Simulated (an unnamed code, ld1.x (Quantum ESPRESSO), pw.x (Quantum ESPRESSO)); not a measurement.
## N (Z = 7): does the PAW potential hold in the solid?

nitrogen (N), PAW, made with ld1.x (Quantum ESPRESSO) 7.5 (PBEsol, scalar-relativistic). Core [He], reference 2s2 2p2 (charge +1). Waves: 2s (bound): rcut 0.65, rcutus 0.85 bohr; 2s channel at -2 Ry: rcut 0.65, rcutus 0.85 bohr; 2p (bound): rcut 1.30, rcutus 1.65 bohr; 2p channel at 1.75 Ry: rcut 1.30, rcutus 1.65 bohr; 3d channel at 0.25 Ry: rcut 1.65, rcutus 1.85 bohr; 3d channel at 2.3 Ry: rcut 1.65, rcutus 1.85 bohr. Local part: all-electron potential smoothed inside 1.45 bohr (lloc = -1). Core correction: Bessel-smoothed model core inside 0.70 bohr. Augmentation charge: BESSEL, radius 0.70 bohr.

Crystal test: bcc N in pw.x 7.5, no spin, 18³ k-points, Fermi–Dirac smearing 0.01 Ry, cutoffs 75/600 Ry. The reference is all-electron LAPW (unnamed code) with the same functional, mesh and smearing; V0 and B0 come from Birch–Murnaghan fits to the pressures at five volumes. Errors are pseudo minus all-electron; Δ is the rms difference of the E(V) curves that follow from these fits, minima aligned, over ±6 % about the mean V0. Mesh and smearing are coarse, so the numbers serve the comparison and aren't converged zero-temperature values; the lattice is a test structure that the element need not adopt. Spin polarisation is left out.

All-electron: a0 = 2.395 Å (V0 = 6.87 Å³/atom), B0 = 214.6 GPa.

How far does the potential miss the all-electron equation of state?

mean pressure error (GPa): -1.03; a0 (Å): 2.391; a0 error (%): -0.16; B0 error (%): +1.4; Δ (meV/atom): 1.6. Atomic configuration tests: test run stopped at test 3 of 7 (negative rho).

```
V (Å³/atom)  P all-electron (GPa)  P pseudo (GPa)
      6.552                 11.27           10.20
      6.725                  4.87            3.78
      6.897                 -0.77           -1.81
      7.069                 -5.74           -6.73
      7.242                -10.12          -11.04
```

At the middle volume, how do free energy and pressure move when the wave cutoff is lowered (ecutrho held at 600 Ry)?

```tsv
cutoff (Ry)	shift of F (meV/atom)	shift of P (GPa)
34	+387.6	-22.84
45	+67.2	-8.46
60	+4.0	-0.28
```

The 8 pw.x runs together took about 82 s on one core of a shared server CPU.
